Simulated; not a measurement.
What does the program print for the nuclei with this input?

The cell is a measured structure from the Crystallography Open Database (COD), ions relaxed with PBE at fixed cell.

```yaml
crystal:
  lattice:
    - [3.564, 0.0, 0.0]
    - [0.0, 11.512, 0.0]
    - [0.0, 0.0, 4.368]
  atoms:
    - { symbol: V, position: [0.0, 0.8514993814, 0.1132758753] }
    - { symbol: V, position: [0.0, 0.1485006186, 0.1132758753] }
    - { symbol: V, position: [0.5, 0.3514993814, 0.8867241247] }
    - { symbol: V, position: [0.5, 0.6485006186, 0.8867241247] }
    - { symbol: O, position: [0.0, 0.8549974229, 0.4758663628] }
    - { symbol: O, position: [0.0, 0.1450025771, 0.4758663628] }
    - { symbol: O, position: [0.5, 0.3549974229, 0.5241336372] }
    - { symbol: O, position: [0.5, 0.6450025771, 0.5241336372] }
    - { symbol: O, position: [0.0, 0.6809045575, 0.994680789] }
    - { symbol: O, position: [0.0, 0.3190954425, 0.994680789] }
    - { symbol: O, position: [0.5, 0.1809045575, 0.005319211] }
    - { symbol: O, position: [0.5, 0.8190954425, 0.005319211] }
    - { symbol: O, position: [0.0, 0.0, 1.0016859307] }
    - { symbol: O, position: [0.5, 0.5, -0.0016859307] }
kpoints:
  mp_grid: { grid: [7, 2, 6] }
scf:
  occupations: { method: fermi_dirac, width: 0.02 }
hamiltonian:
  xc: pbesol
  pseudopotentials: { kind: paw }
output:
  forces: true
  stress: true
  populations: true
  efg:
    quadrupole_moments_barn: { V: -0.052, O: -0.02558 }
    contact_densities: true
```

```sh
dft run input.yaml --threads 4 --pin off --max-ram 8192MiB --backend cpu --events-out ev --progress --plain --runs-dir out
```

Of the output, the block on the nuclei alone is shown; the set-up, the SCF iterations, energies, forces and stress are cut. One atom of each set with nearly equal values is shown.

```
--- PAW observables at the nuclei: V_zz in 10²¹ V/m², potentials from the cell's mean, atoms counted from 1 ---
  atom   1  V  V_zz =    -0.870477   η = 0.3754   by run symmetry: allowed   C_q = +1.0945 MHz
            electrostatic potential = -2684.968570 V   contact ρ = 65853.675271 e/Å³
  atom   5  O  V_zz =    -1.407216   η = 0.5857   by run symmetry: allowed   C_q = +0.8704 MHz
            electrostatic potential = -619.579146 V   contact ρ = 2148.699197 e/Å³
  atom   9  O  V_zz =    -4.945704   η = 0.6830   by run symmetry: allowed   C_q = +3.0590 MHz
            electrostatic potential = -619.485968 V   contact ρ = 2143.808445 e/Å³
  atom  13  O  V_zz =    -5.878966   η = 0.0481   by run symmetry: allowed   C_q = +3.6363 MHz
            electrostatic potential = -619.576163 V   contact ρ = 2145.157256 e/Å³
```

Hardware: 4 threads of Intel Xeon Platinum 8259CL CPU @ 2.50GHz (Skylake/Cascade Lake) (x86_64; 16 cores open to the job, memory cap 8.0 GiB, no GPU), a shared host with a load of 0.4 a core. Wall time 11 s, CPU time 38 s, peak memory 0.85 GiB.

The largest force is 0.4 eV/Å, so the atoms aren't at the calculated equilibrium and relaxing them would move these values.
